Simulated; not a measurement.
Theory: DFT PBE, scalar-relativistic, plane waves, PAW. Cutoff 420 eV, Γ-centred meshes of about 0.25 Å⁻¹ or finer for metals and 0.3 Å⁻¹ for insulators (2π included), Gaussian smearing. No spin polarisation.

These are static total energies at zero pressure.

Compare these two cells of Rb2Se3I, each relaxed at this level.

A.

```yaml
crystal:
  lattice:
    - [4.85169, 0.00000, 0.00000]
    - [0.00000, 4.87590, 0.00000]
    - [0.00000, 0.00000, 10.50642]
  atoms:
    - { symbol: Rb, position: [0.00000, 0.00000, 0.04862] }
    - { symbol: Rb, position: [0.00000, 0.50000, 0.49007] }
    - { symbol: Se, position: [0.50000, 0.50000, 0.82191] }
    - { symbol: Se, position: [0.50000, 0.50000, 0.04316] }
    - { symbol: Se, position: [0.50000, 0.00000, 0.74881] }
    - { symbol: I, position: [0.50000, 0.00000, 0.34743] }
```

B.

```yaml
crystal:
  lattice:
    - [5.43777, 0.00000, 0.00000]
    - [-2.71889, 4.70925, 0.00000]
    - [0.00000, 0.00000, 10.37729]
  atoms:
    - { symbol: Rb, position: [0.33333, 0.66667, 0.29729] }
    - { symbol: Rb, position: [0.66667, 0.33333, 0.70271] }
    - { symbol: Se, position: [0.50000, 0.00000, 0.00000] }
    - { symbol: Se, position: [0.00000, 0.50000, 0.00000] }
    - { symbol: Se, position: [0.50000, 0.50000, 0.00000] }
    - { symbol: I, position: [0.00000, 0.00000, 0.50000] }
```

Question: Which form is favoured at zero pressure, and by what margin per atom?

Answer: B is lower, by 23 meV/atom. A has space group Pmm2 (No. 25), 41.4 Å³/atom and no gap on its mesh; B has space group P-3m1 (No. 164), 44.3 Å³/atom and no gap. Counting I or Se atoms around Rb (for each partner element, those within 1.25 times its shortest distance or 1.15 times the sum of covalent radii, where it is the nearest in units of that sum or under 1.3; a plus sign parts groups by distance over the sum of covalent radii; a slash parts the counts of unlike sites), A has Rb 12/4+6+2 and B has Rb 6. A holds Se–Se chains (shortest 2.32 Å); in B the shortest Se–Se distance is 2.72 Å, near bonding range too. The lower one is the more open, so pressure narrows the difference. In A, Rb on its first site has 4 Se at 3.44 Å, 2 I at 3.97 Å, 2 Se at 3.98 Å and 4 Se at 4.18 Å; Se on its first site has 1 Se at 2.32 Å, 2 Se at 2.56 Å and 6 Rb at 4.18–4.25 Å; around I lie 6 Rb at 3.75–3.97 Å and 3 Se at 4.02–4.22 Å; 3 more sites not described. In B, Rb has 3 Se at 3.46 Å and 3 I at 3.78 Å; Se has 4 Se at 2.72 Å and 2 Rb at 3.46 Å; I is surrounded by 6 Rb at 3.78 Å. Both come from trial cells of a structure search, whose lowest cell (C2, 46.0 Å³/atom) lies 57 meV/atom below the lower of the two.

The k mesh leaves some 4 meV/atom of noise in the energy of each metallic cell. These runs have no spin–orbit coupling, which can matter for I. In Pmm2, P-3m1 an odd number of electrons in the primitive cell allows no gap without spin; a larger cell or a magnetic state could open one. Cells relaxed within their symmetry can be saddle points. Some candidate types were left out of the draw beforehand, so a known form may be missing.

Cost: 3 of the runs behind this (PBE cell relaxation; inputs of 6 atoms) took 74 s to 13 min of wall time each, on 1 to 4 threads of Arm Neoverse V1. Launch command of the longest: `dft run input.yaml --threads 4 --pin off --max-ram 10240MiB --backend cpu --events-out ev --progress --plain --runs-dir out`. The hosts were shared, and the program was a development build.
